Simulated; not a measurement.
# Settings compared: TiBr$_{4}$

The command:

```bash
dft run input.yaml --threads 1 --pin off --max-ram 2560MiB --backend cpu --events-out ev --progress --plain --runs-dir out
```

The input file (plane waves):

```yaml
crystal:
  lattice:
    - [6.001696, 3.666492, 0.0]
    - [6.001696, -3.666492, 0.0]
    - [0.07066, 0.0, -6.228323]
  atoms:
    - { symbol: Br, position: [0.25769, 0.99429, 0.6023] }
    - { symbol: Br, position: [0.00571, 0.74231, 0.8977] }
    - { symbol: Br, position: [0.74231, 0.00571, 0.3977] }
    - { symbol: Br, position: [0.99429, 0.25769, 0.1023] }
    - { symbol: Br, position: [0.49573, 0.27109, 0.92442] }
    - { symbol: Br, position: [0.72891, 0.50427, 0.57558] }
    - { symbol: Br, position: [0.50427, 0.72891, 0.07558] }
    - { symbol: Br, position: [0.27109, 0.49573, 0.42442] }
    - { symbol: Ti, position: [0.3392, 0.6608, 0.75] }
    - { symbol: Ti, position: [0.6608, 0.3392, 0.25] }
  symmetry: { tolerance: 0.0003 }
kpoints:
  mp_grid: { grid: [3, 3, 3], shift: [0, 0, 0] }
magnetization:
  spin_polarized: false
scf:
  occupations: { method: fermi_dirac }
hamiltonian:
  pseudopotentials: { kind: paw }
  xc: pbe
basis:
  ecutwfc: 420
output:
  forces: true
  stress: true
  eigenvalues: true
```

Origin of the cell: a known structure type with other elements, at an estimated volume, so it need not be a known compound.

The smearing width isn't typed, so it takes its default of 0.1 eV.

Output of this run (shortened):

```
Pseudopotentials: kind: paw
Pseudopotential: Br, paw, valence charge 7, recommended cutoff 420 eV (normal), Br.paw
Pseudopotential: Ti, paw, valence charge 12, recommended cutoff 420 eV (normal), Ti.paw
Functional definition: PBE
  exchange = pbe_x(kappa = kappa, mu = beta*pi^2/3)
  correlation = pbe_c(beta = beta)
Crystal: 10 atoms, lattice volume = 274.111 Å³
Basis set: ecut = 420 eV, 5371 PW (Γ), exchange–correlation on 96×96×90 points (8 copies of the dense FFT grid, shifted against one another)
Bands: 50, of which v1, the nominal top of the filled ones, is band 40 counted from 1 (39 counted from 0)
Symmetry: 4 space group operations
Space group: C2/c (ITA 15), of the structure as read, at distance tolerance 1.9e-3 Å
k-points: 10 of 27
[… 4 lines left out …]
Initial density: superposition of atomic densities (neutral atoms: chi_scale 0, normalization atom), corrected by the library's trained network
Functional: x = pbe(κ = 0.804, μ = 0.219515), c = pbe(β = 0.066725)
SCF iter   1: F=—  HF=-27276.163304 eV  Δρ=2.54e-3  dr2=3.11e-2
SCF iter   2: F=—  HF=-27276.170919 eV  Δρ=2.36e-3  dr2=2.27e-2
SCF iter   3: F=—  HF=-27276.168507 eV  Δρ=7.22e-4  dr2=1.39e-3
SCF iter   4: F=—  HF=-27276.169114 eV  Δρ=2.81e-4  dr2=4.79e-4
SCF iter   5: F=—  HF=-27276.169080 eV  Δρ=1.26e-4  dr2=8.11e-5
SCF iter   6: F=—  HF=-27276.169201 eV  Δρ=1.71e-5  dr2=1.06e-6
SCF iter   7: F=—  HF=-27276.169202 eV  Δρ=5.68e-6  dr2=1.52e-7
SCF iter   8: F=-27276.169202 eV  HF=-27276.169202 eV  Δρ=3.28e-6  dr2=5.29e-8
SCF 1 converged in 8 iterations: F = -27276.169202 eV  dr2 = 5.29e-8
SCF converged after 8 iterations
Free energy (F): -27276.169202 eV
Harris-Foulkes:  -27276.169202 eV  (|F-HF|=2.55e-8)
Internal energy: -27276.168677 eV  (E = F + TS)
E sigma→0 (E₀):  -27276.168940 eV
Entropy (-TS):   -0.000524 eV (-0.052 meV/atom)
Fermi energy:    4.506914 eV
--- Per-component energies (eV) ---
  E_band       = -644.320519
  E_kinetic    = 1612.418842
  E_local      = -4975.512057  (includes V_loc(G=0)·N_el)
  E_nonlocal   = 576.134883
  E_hartree    = 1822.766177
  E_xc         = -2310.414550
  E_vxc        = -1071.819625  (∫ρ·V_xc dr)
  E_paw        = -20066.566045  (= ΣΔE_a)
  E_vpaw       = -431.065918  (= ΣTr[D̂ρ^β])
  E_aug_tail   = 0.000238  (compensation charges beyond the density's cutoff)
  E_ewald      = -3934.996165
  E_smearing   = -0.000524  (= −TS)
  Σ components = -27276.169202   (vs F -27276.169202, Δ=0.00e0)
--- Forces (eV/Å), atoms counted from 1 ---
  atom   1  Br     0.217110    -0.176301     0.127678
  atom   2  Br    -0.217110    -0.176301    -0.127678
  atom   3  Br    -0.217110     0.176301    -0.127678
[… 2 lines left out …]
  atom   6  Br     0.204796     0.122507    -0.074307
  atom   7  Br     0.204796    -0.122507    -0.074307
  atom   8  Br    -0.204796    -0.122507     0.074307
  atom   9  Ti     0.000000     0.026397     0.000000
  atom  10  Ti     0.000000    -0.026397     0.000000
  max |Σ_I F_I| component: 5.55e-17 eV/Å
--- Stress (GPa, compression-positive) ---
        3.904855       0.000000       0.201064
        0.000000       3.933375       0.000000
        0.201064       0.000000       3.756945
  P = ⅓ Tr σ = 3.8651 GPa (38.651 kbar)
```

The same input was run again with these changes:

1. `hamiltonian.hubbard` default → { sites: [{ species: Ti, l: d, u_eff: 4.0 }], double_counting: fll }
2. `total_charge` default → -1
3. `basis.xc_grid` default → 1
4. `scf.eigensolver.kind` default → davidson; `basis.precision` default → f64; `crystal.symmetry` { tolerance: 0.0003 } → { detect: false }

```
 run        end  SCF iterations  P (GPa)  max force component (eV/Å)  moment (μB)  ΔE(σ→0) (meV/atom)
base  converged               8     3.87                       0.217            –                   0
   1  converged              12     5.09                       0.391            –                   –
   2  converged               9        –                       0.744            –                   –
   3  converged               8     3.87                       0.217            –               -0.03
   4  converged               9     3.87                       0.217            –                0.00
```

Energies are compared only where functional, datasets, charge and starting cell are the same.

Run 2: charged cell with a uniform background, whose pressure depends on convention; no moments, though an odd count or open d shells may carry them; the k mesh is coarse if the cell is a metal.

The base run ran for 8 s of wall time on 1 CPU thread(s) of a shared host, from the program's own first density.
